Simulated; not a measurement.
Computed with DFT PBE, scalar-relativistic, plane waves, PAW. All cells share a 420 eV cutoff and Γ-centred k meshes spaced at most about 0.3 Å⁻¹ (about 0.25 or finer for metals, 2π included). No spin polarisation.

Temperature and zero-point effects are left out.

Two relaxed structures of CaC:

1. Space group Pm-3m (No. 221), cubic, a = 3.120 Å. Ca has 8 C at 2.70 Å and 6 Ca at 3.12 Å; C is surrounded by 8 Ca at 2.70 Å and 6 C at 3.12 Å.

2. Space group Fm-3m (No. 225), cubic, a = 5.226 Å. Around Ca lie 6 C at 2.61 Å; around C lie 6 Ca at 2.61 Å.

Question: Which would you expect to be lower, and how large is the difference?

Answer: Cell 1 is lower, by 178 meV/atom. Cell 1 has the caesium chloride type, space group Pm-3m (No. 221), 15.2 Å³/atom and no gap on its mesh; cell 2 has the rock salt type, space group Fm-3m (No. 225), 17.8 Å³/atom and no gap. Counting C atoms around Ca (those within 1.25 times the shortest such distance or 1.15 times the sum of covalent radii), cell 1 has Ca 8 and cell 2 has Ca 6. The denser one is the lower, and pressure would at first widen the difference. Even the lower one lies +1.08 eV/atom against the reference forms of the elements (uncorrected), so neither is stable at this level. Both come from invented guesses. The lowest form computed isn't among them: it has space group P-3m1 (No. 164), 23.4 Å³/atom and lies 1.01 eV/atom below the best shown.

Cells relaxed within their symmetry can be saddle points. Some types were kept out of the candidates beforehand, so the set may lack a known form.
